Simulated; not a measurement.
NbAuSe: reading a single point

```
Se Au Nb
1.0
     4.35369    0.08883    0.03644
    -2.09991    3.82876    0.01969
     0.06768    0.08131    7.82707
Se Au Nb
2 2 2
Direct
  0.28334 0.65361 0.78583
  0.60284 0.36890 0.26008
  0.25224 0.60728 0.27992
  0.64929 0.30732 0.77344
  0.04571 0.04780 0.98166
  0.96761 0.97882 0.52405
```

Method: PBEsol, no spin polarisation; PAW, plane waves to 420 eV, 5×5×3 (shifted by 0, 0, 0.5 steps) mesh, fermi-dirac occupations (width 0.1 eV), atoms fixed.

Problem. Metal or insulator?

Solution. It is a metal, with about 8.6 states/eV a cell as the mean within 0.25 eV of the Fermi level, mostly Nb d (78 %).

Problem. Is the cell too large or too small?

Solution. The pressure is -7.6 GPa (compression positive), so with the atoms held at these fractions the cell would first shrink; the forces are large, so a full relaxation may end otherwise. The principal stresses -17.6, -7.6, 2.4 GPa differ, so its shape would change too.

Problem. What do density and ELF say about some of the short contacts?

Solution. Se–Au at 2.21 Å: least valence density 0.92 e/Å³ and ELF 0.53 there. Se–Nb at 2.78 Å: least valence density 0.33 e/Å³ and ELF 0.29 there. Au–Nb at 2.81 Å: least valence density 0.35 e/Å³ and ELF 0.32 there. These are pseudo-fields; inside the PAW spheres they differ from the all-electron ones.

Problem. Give the Bader charges.

Solution. Bader charges in e: Nb +1.10, Au -0.75 to -0.65, Se -0.44 to -0.34. In the mean Nb gives up most and Au takes most.

Problem. Is it stable against the elements?

Solution. 0.81 eV an atom against the elements' usual phases (free molecules for gases, crystals otherwise, with no correction for O₂ or N₂), so at this geometry it isn't bound against them. Relaxing would lower it.

Problem. Where is the largest force?

Solution. The largest is on Au3: 3.58 eV/Å, components (-3.09, 1.77, 0.41). It makes 173° with the line to a nearest neighbour, Se2 at 2.21 Å, pointing away from it.

Origin: a cell with some sites substituted, so it need not be a known compound. Caveats: many states at the Fermi level without spin polarisation, so a magnetic state may lie lower; the k mesh is coarse if the cell is a metal; atoms or cell far from equilibrium.

Cost: the run behind this (6 atoms in its input) took 81 s of wall time on 2 threads of Arm Neoverse N1. Command: `dft run input.yaml --threads 2 --pin off --max-ram 2560MiB --backend cpu --events-out ev --progress --plain --runs-dir out`. The host was shared with other jobs. The program was a development build.
